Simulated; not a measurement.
## The stack of 2H-MoTe2 under 1T-PtS2, shifted by a third of the diagonal between two gates

Aim: charge, voltage and capacitance of the stack of 2H-MoTe2 under 1T-PtS2, shifted by a third of the diagonal in a field-effect set-up.

Program: an electronic-structure code. Level of theory: plane-wave DFT, PBE-D3(BJ), built-in PAW, in the first sound run; inputs show where later runs differ. Results are calculated unless marked as measured.

Most raw output is cut from this account.

### Step 1. Starting point

The cell holds 6 atoms: 2 Te, 1 Mo, 2 S and 1 Pt. Its edges and angles: a = 3.560 Å, b = 3.560 Å, c = 48.838 Å, α = 90.0°, β = 90.0°, γ = 120.0°. Regions: layer 1: 2H-MoTe2, 3 atoms (2 Te and 1 Mo); layer 2: 1T-PtS2, 3 atoms (2 S and 1 Pt). Vacuum lies along c.

### Step 2. Relaxing the slab

The starting cell is a guess, so the in-plane lattice and the atoms are relaxed first, with the slab cut off from its images along the normal.

Contents of input.yaml:

```yaml
crystal:
  lattice:
    - [3.56, 0.0, 0.0]
    - [-1.78, 3.0830504375, 0.0]
    - [0.0, 0.0, 48.8381890223]
  atoms:
    - { symbol: Te, position: [0.3333333333, 0.6666666667, 0.4084918053] }
    - { symbol: Mo, position: [0.0, 0.0, 0.4471306523] }
    - { symbol: Te, position: [0.3333333333, 0.6666666667, 0.4857694994] }
    - { symbol: S, position: [0.0, 0.0, 0.5502682054] }
    - { symbol: Pt, position: [0.3333333333, 0.6666666667, 0.5708882001] }
    - { symbol: S, position: [0.6666666667, 0.3333333333, 0.5915081947] }
  periodic: [true, true, false]
kpoints:
  mp_grid: { grid: [12, 12, 1] }
hamiltonian:
  xc: pbe
  dispersion: d3bj
scf:
  occupations: { method: fermi_dirac, width: 0.05 }
  convergence: { dr2_threshold: 1.0e-09 }
relax:
  f_tol: 0.004
  max_steps: 90
  cell: {}
output:
  write_potential: true
  write_density: true
  volumetric_format: npy
```

On the command line:

```console
$ dft run input.yaml --threads 4 --pin off --max-ram 12288MiB --backend cpu --events-out ev --progress --plain --runs-dir out
```

The job ended after 2.3 min (4 threads of Arm Neoverse V2, shared host; peak memory 1.2 GiB).

The steps of the relaxation:

```
step  energy less that of the first step (eV)  largest force component (eV/Å)  volume (Å³)
   1                                   0.0000                          3.1965       536.03
   2                                  -0.7067                          1.1551       534.23
   3                                  -0.7590                          0.4843       512.55
   4                                  -0.8134                          0.0483       523.68
   5                                  -0.8139                          0.0703       525.54
   6                                  -0.8145                          0.0123       524.45
   7                                  -0.8145                          0.0071       524.50
   8                                  -0.8145                          0.0001       524.59
  9*                                  -0.8140                          0.0002       524.59
```

Relaxation steps marked * repeat the geometry before them on a plane-wave basis chosen anew for their cell, so energy and pressure can jump there.

The run keeps the 6 symmetry operations that it works with, so distortions that break them were not tested.

```
cell as run  before  after  change
      a (Å)   3.560  3.522  -1.1 %
      b (Å)   3.560  3.522  -1.1 %
```

The atoms that moved most (Å, along periodic axes as changes of fractional coordinates times the final cell, across vacuum about the mean position):

```
atom     dx     dy      dz  length
  S6  0.000  0.000   0.260   0.260
  S4  0.000  0.000  -0.231   0.231
 Te3  0.000  0.000  -0.090   0.090
 Te1  0.000  0.000   0.064   0.064
 Mo2  0.000  0.000  -0.015   0.015
 Pt5  0.000  0.000   0.012   0.012
```

Final coordinates:

```xyz
6
Lattice="3.5218 0.0000 0.0000 -1.7609 3.0500 0.0000 0.0000 0.0000 48.8382" Properties=species:S:1:pos:R:3
Te    0.0000    2.0333   20.0140
Mo    0.0000    0.0000   21.8224
Te    0.0000    2.0333   23.6337
S     0.0000    0.0000   26.6433
Pt    0.0000    2.0333   27.8929
S     1.7609    1.0167   29.1484
```

The lattice constant a goes from 3.560 to 3.522 Å.

### Step 3. Gated layer, added electrons 0, start network

The slab is cut off from its images along the normal. A charged sheet stands for each gate, the layer takes the opposite charge, and a barrier ahead of the sheet keeps electrons from leaking to it. The uncharged case sets the zero; a dense mesh is needed because few carriers fill a small part of the zone.

The cell differs from the one that the last finished run ended in (c 48.838 → 48.034 Å).

Contents of input.yaml:

```yaml
crystal:
  lattice:
    - [3.5217916956, 0.0, 0.0]
    - [-1.7608958478, 3.0499610752, 0.0]
    - [0.0, 0.0, 48.0343888706]
  atoms:
    - { symbol: Te, position: [0.3333333333, 0.6666666667, 0.4049182358] }
    - { symbol: Mo, position: [0.0, 0.0, 0.4425672175] }
    - { symbol: Te, position: [0.3333333333, 0.6666666667, 0.4802741966] }
    - { symbol: S, position: [0.0, 0.0, 0.5429292758] }
    - { symbol: Pt, position: [0.3333333333, 0.6666666667, 0.5689455062] }
    - { symbol: S, position: [0.6666666667, 0.3333333333, 0.5950817642] }
  periodic: [true, true, false]
  symmetry: { detect: true }
kpoints:
  mp_grid: { grid: [48, 48, 1] }
  band_path:
    path: [[0, 0, 0], [0.5, 0, 0], [0.33333333, 0.33333333, 0], [0, 0, 0]]
    npoints: 16
hamiltonian:
  xc: pbe
  dispersion: d3bj
scf:
  occupations: { method: fermi_dirac, width: 0.02585 }
  convergence: { dr2_threshold: 1.0e-10 }
output:
  forces: true
  eigenvalues: true
  dos: { projected: true, e_range: [-3, 3], de: 0.01 }
  write_potential: true
  write_density: true
  volumetric_format: npy
  elf: true
external_charges:
  - { charge: 0, barrier: 10, axis: 3, height: 31.084, sigma: 0.25 }
  - { charge: 0, barrier: 10, axis: 3, height: 16.95, sigma: 0.25 }
```

Run time: 4.2 min. Hardware: 4 threads; peak memory 3.3 GiB.

Numbers from this step:

```
gap along the path                                                                  : 0.6615 eV
smallest direct gap along the path                                                  : 0.8789 eV
gap, the smaller of path and mesh                                                   : 0.6615 eV
potential beyond the upper barrier and gate, less the barrier, from the Fermi level : 4.714 eV
```

Running mean over a fixed 2.5 Å (it still follows the layers) of the planar mean; beyond a gate it holds the 10 eV model barrier. The electron's electrostatic potential energy less the Fermi level by z:

```
z (Å)  electron's electrostatic potential energy less the Fermi level (eV)
    4                                                                 14.1
    5                                                                 14.1
    6                                                                 14.1
    7                                                                 14.1
    8                                                                 14.1
    9                                                                 14.1
   10                                                                 14.1
   11                                                                 14.1
   12                                                                 14.1
   13                                                                 14.1
   14                                                                 14.1
   15                                                                 14.1
   16                                                                 12.8
   17                                                                 8.64
   18                                                                 2.53
   19                                                               -0.983
   20                                                                -5.27
   21                                                                -8.33
   22                                                                -7.27
   23                                                                -2.89
   24                                                                0.395
   25                                                               -0.747
   26                                                                -5.72
   27                                                                -10.8
   28                                                                -9.89
   29                                                                -3.08
   30                                                                 3.16
   31                                                                 9.26
   32                                                                 13.3
   33                                                                 14.7
   34                                                                 14.7
   35                                                                 14.7
   36                                                                 14.7
   37                                                                 14.7
   38                                                                 14.7
   39                                                                 14.7
   40                                                                 14.7
   41                                                                 14.7
   42                                                                 14.7
   43                                                                 14.7
   44                                                                 14.7
```

The density of states has structure finer than the step of the table below, so its rows give means over 0.1 eV, whole bins alone (the curve runs from -3 to 2.34 eV). Peaks (eV: height): -1.92: 10.4, -1.74: 12.3, -1.62: 11.3, -1.56: 10.4, 1.17: 10.2, 1.36: 12.5, 1.50: 17.4.

Density of states against energy, zero at the Fermi level of the run, which the smearing sets inside the gap; means over each step:

```
energy (eV)  density of states (states/eV a cell)
       -2.9                                  5.11
       -2.8                                  4.06
       -2.7                                  5.97
       -2.6                                  5.84
       -2.5                                  5.26
       -2.4                                  4.58
       -2.3                                  4.10
       -2.2                                  3.74
       -2.1                                  4.04
       -2.0                                  5.78
       -1.9                                  9.23
       -1.8                                  7.90
       -1.7                                  10.3
       -1.6                                  9.06
       -1.5                                  7.94
       -1.4                                  3.35
       -1.3                                  2.98
       -1.2                                  2.43
       -1.1                                  2.06
       -1.0                                  3.05
       -0.9                                  4.34
       -0.8                                  2.69
       -0.7                                  3.40
       -0.6                                  4.36
       -0.5                                  3.99
       -0.4                                  1.20
       -0.3                                 0.184
       -0.2                                     0
       -0.1                                     0
        0.0                                     0
        0.1                                     0
        0.2                                     0
        0.3                                0.0968
        0.4                                  2.06
        0.5                                  4.34
        0.6                                  3.72
        0.7                                  2.47
        0.8                                  2.41
        0.9                                  3.29
        1.0                                  4.53
        1.1                                  6.56
        1.2                                  7.20
        1.3                                  8.81
        1.4                                  7.71
        1.5                                  9.54
        1.6                                  4.50
        1.7                                  3.58
        1.8                                  3.13
        1.9                                  4.62
        2.0                                  4.40
        2.1                                  3.13
        2.2                                  2.53
```

Projected DOS per atom over height of the atomic layer and energy from the Fermi level. Layers: Te Mo Te S Pt S from below.

Ten even steps from '0' (0.00 states/eV) to '9' (3.26 states/eV), each cell a mean:
```
131000
263000
251000
291222
291333
040233
000222
000233
000000
000000
000000
141000
152000
251000
131000
252111
353536
454333
121222
121222
242223
222222
```
Columns: height of the atomic layer (Å) from 19.4 to 28.6 (not evenly spaced); rows upwards: energy from the Fermi level (eV) from -2.98 to 2.32.

The electronic bands at the labelled points (eV, zero at the Fermi level of the run, which the smearing sets inside the gap):

```
  point  band 35  band 36  band 37  band 38  band 39  band 40  band 41  band 42
      Γ    -1.38    -1.13    -1.13    -0.48     1.78     1.78     2.84     2.84
halfway    -1.78    -1.28    -1.27    -1.06     0.47     1.32     1.37     1.92
      M    -2.57    -1.96    -1.05    -0.56     1.16     1.43     1.52     1.56
halfway    -2.38    -2.19    -1.91    -0.49     0.78     1.09     1.28     1.78
      K    -2.13    -2.11    -2.02    -0.32     0.60     0.69     0.88     1.66
halfway    -1.76    -1.49    -1.08    -0.85     0.54     0.81     1.20     1.62
      Γ    -1.38    -1.13    -1.13    -0.48     1.78     1.78     2.84     2.84
```

Force by atom:

```
atom  x (eV/Å)  y (eV/Å)  z (eV/Å)   size
 Te1     0.000     0.000     0.237  0.237
 Mo2     0.000     0.000     0.021  0.021
 Te3     0.000     0.000     0.001  0.001
  S4     0.000     0.000     0.001  0.001
 Pt5     0.000     0.000    -0.012  0.012
  S6     0.000     0.000    -0.091  0.091
```

Electrostatic potential energy in the ca plane at fractional y = 0.667, with atoms of Te and Pt within 0.2 Å of it. With pseudopotentials it is smooth inside the atoms' cores, unlike the true potential.

Values in eV, 5 rows by 16 columns, each cell a mean:
```
 10  10  10  10   8   0  -2  -4  -9 -11  -4  -3  -1  -6  -6  -5
 10  10  10  10   8   0  -5 -11  -8  -8 -10  -8  -1  -4  -8  -9
 10  10  10  10   8  -1 -13  -5 -11  -7 -10 -12  -3  -2 -31 -41
 10  10  10  10   8  -1 -10   5 -12  -7  -2  -7  -3  -2 -37 -47
 10  10  10  10   8   0 -10 -16  -8  -7 -15 -13  -2  -3 -15 -21
```
Columns run along c (16.0 Å, from fractional 0.26 to 0.59 of the cell; values clipped at the 3rd and 97th percentile), rows up along a (3.5 Å). Atoms in or near the plane, at fractional coordinates: Te at (0.40, 0.33), Te at (0.48, 0.33), Pt at (0.57, 0.33).

ELF in the ca plane at fractional y = 0.667, with atoms of Te and Pt within 0.2 Å of it. It is the smooth field of the valence electrons, not physical close to the nuclei.

Ten even steps from '0' (0.00) to '9' (0.84), each cell a mean:
```
00000000000000001234443222124443201478763225
00000000000000000112332122113321101478763125
00000000000000024566664222246665410267753235
00000000000001478875566422466556851024433443
00000000000003799852135532554125783002346774
00000000000014899730014532442002784002468887
00000000000003799740024532552003784001357876
00000000000002589864356522565446872012335653
00000000000000246776666322356667630145543334
```
Columns run along c (16.0 Å, from fractional 0.26 to 0.59 of the cell), rows up along a (3.5 Å). Atoms in or near the plane, at fractional coordinates: Te at (0.40, 0.33), Te at (0.48, 0.33), Pt at (0.57, 0.33).

Valence density in the ca plane at fractional y = 0.667, with atoms of Te and Pt within 0.2 Å of it. It is the smooth field of the valence electrons, not physical close to the nuclei.

Ten steps, logarithmic in the rise over the least value, from '0' (0 e/Å³) to '9' (16 e/Å³), each cell a mean:
```
01111222221111100012222222222100000000000000
01111123221111000012222112222100000000000000
11222222222222110011222222222100000000000000
23433221222343211001123454321000000000000000
36875321124687421000135786421000000000000000
48996321125899631000147998521000000000000000
47986321124798531000136887521000000000000000
34653221123465321001124665321000000000000000
12222222222232210001222333221100000000000000
```
Columns run along c (16.0 Å, from fractional 0.39 to 0.72 of the cell), rows up along a (3.5 Å). Atoms in or near the plane, at fractional coordinates: Te at (0.40, 0.33), Te at (0.48, 0.33), Pt at (0.57, 0.33).

The gap, the smaller of path and mesh, is 0.662 eV.

### Step 4. Gated layer, added electrons -1×10¹³ per cm², start atoms

input.yaml, the sections that differ from step 3:

```yaml
total_charge: 0.010742
kpoints:
  mp_grid: { grid: [48, 48, 1] }
output:
  forces: true
  eigenvalues: true
  write_potential: true
  write_density: true
  volumetric_format: npy
external_charges:
  - { charge: 0, barrier: 10, axis: 3, height: 31.084, sigma: 0.25 }
  - { charge: -0.005371, axis: 3, height: 32.584, sigma: 0.33 }
  - { charge: 0, barrier: 10, axis: 3, height: 16.95, sigma: 0.25 }
  - { charge: -0.005371, axis: 3, height: 15.45, sigma: 0.33 }
# crystal, hamiltonian, scf: as in step 3
```

It took 4.4 min on 4 threads; peak memory 3.3 GiB; 18 min of CPU time.

Numbers from this step:

| Quantity | Value |
| --- | --- |
| energy at zero smearing | -33247.1484 eV |
| potential beyond the upper barrier and gate, less the barrier, from the Fermi level | 5.344 eV |

Force by atom:

```
atom  x (eV/Å)  y (eV/Å)  z (eV/Å)   size
 Te1     0.000     0.000     0.222  0.222
 Mo2     0.000     0.000     0.024  0.024
 Te3     0.000     0.000     0.006  0.006
  S4     0.000     0.000     0.005  0.005
 Pt5     0.000     0.000    -0.012  0.012
  S6     0.000     0.000    -0.091  0.091
```

Against the uncharged case this takes -0.60 V.

### Step 5. Gated layer, added electrons -2×10¹³ per cm², start atoms

Edit input.yaml of step 4 so:

```diff
@@ -14,3 +14,3 @@
   symmetry: { detect: true }
-total_charge: 0.010742
+total_charge: 0.021482
 kpoints:
@@ -31,4 +31,4 @@
   - { charge: 0, barrier: 10, axis: 3, height: 31.084, sigma: 0.25 }
-  - { charge: -0.005371, axis: 3, height: 32.584, sigma: 0.33 }
+  - { charge: -0.010741, axis: 3, height: 32.584, sigma: 0.33 }
   - { charge: 0, barrier: 10, axis: 3, height: 16.95, sigma: 0.25 }
-  - { charge: -0.005371, axis: 3, height: 15.45, sigma: 0.33 }
+  - { charge: -0.010741, axis: 3, height: 15.45, sigma: 0.33 }
```

Run time: 4.3 min. Hardware: 4 threads; peak memory 3.3 GiB; 17 min of CPU time.

Against the uncharged case this takes -0.91 V.

### Step 6. Gated layer, added electrons -4×10¹³ per cm², start atoms

Edit input.yaml of step 5 so:

```diff
@@ -14,3 +14,3 @@
   symmetry: { detect: true }
-total_charge: 0.021482
+total_charge: 0.042966
 kpoints:
@@ -31,4 +31,4 @@
   - { charge: 0, barrier: 10, axis: 3, height: 31.084, sigma: 0.25 }
-  - { charge: -0.010741, axis: 3, height: 32.584, sigma: 0.33 }
+  - { charge: -0.021483, axis: 3, height: 32.584, sigma: 0.33 }
   - { charge: 0, barrier: 10, axis: 3, height: 16.95, sigma: 0.25 }
-  - { charge: -0.010741, axis: 3, height: 15.45, sigma: 0.33 }
+  - { charge: -0.021483, axis: 3, height: 15.45, sigma: 0.33 }
```

Wall time 4.2 min (4 threads); peak memory 3.3 GiB.

Against the uncharged case this takes -1.51 V.

### Step 7. Gated layer, added electrons -7×10¹³ per cm², start atoms

Edit input.yaml of step 6 so:

```diff
@@ -14,3 +14,3 @@
   symmetry: { detect: true }
-total_charge: 0.042966
+total_charge: 0.07519
 kpoints:
@@ -31,4 +31,4 @@
   - { charge: 0, barrier: 10, axis: 3, height: 31.084, sigma: 0.25 }
-  - { charge: -0.021483, axis: 3, height: 32.584, sigma: 0.33 }
+  - { charge: -0.037595, axis: 3, height: 32.584, sigma: 0.33 }
   - { charge: 0, barrier: 10, axis: 3, height: 16.95, sigma: 0.25 }
-  - { charge: -0.021483, axis: 3, height: 15.45, sigma: 0.33 }
+  - { charge: -0.037595, axis: 3, height: 15.45, sigma: 0.33 }
```

It took 4.4 min on 4 threads; peak memory 3.3 GiB.

Against the uncharged case this takes -2.37 V.

[end of part 1 of 2]

[Logs are printed without paths, hosts, clocks, repeated set-up lines and the standing remarks that a program may print on its own settings, such as how far it seeks lower states.]

[Hosts, paths, dates, database ids (printed as entryN), source tags and the programs' standing remarks are cut or masked in the printed files.]

[Maps of the electrostatic potential energy from the program leave out the sawtooth potential of an applied field or a dipole correction, so their vacuum need not be flat; planar profiles and work functions include it.]

[The density of states shown here was stored with 400 of the rows of the run's finer table, so its peaks can read low, often by over a quarter, or be missed, and its means over a window can be off by a tenth or more.]
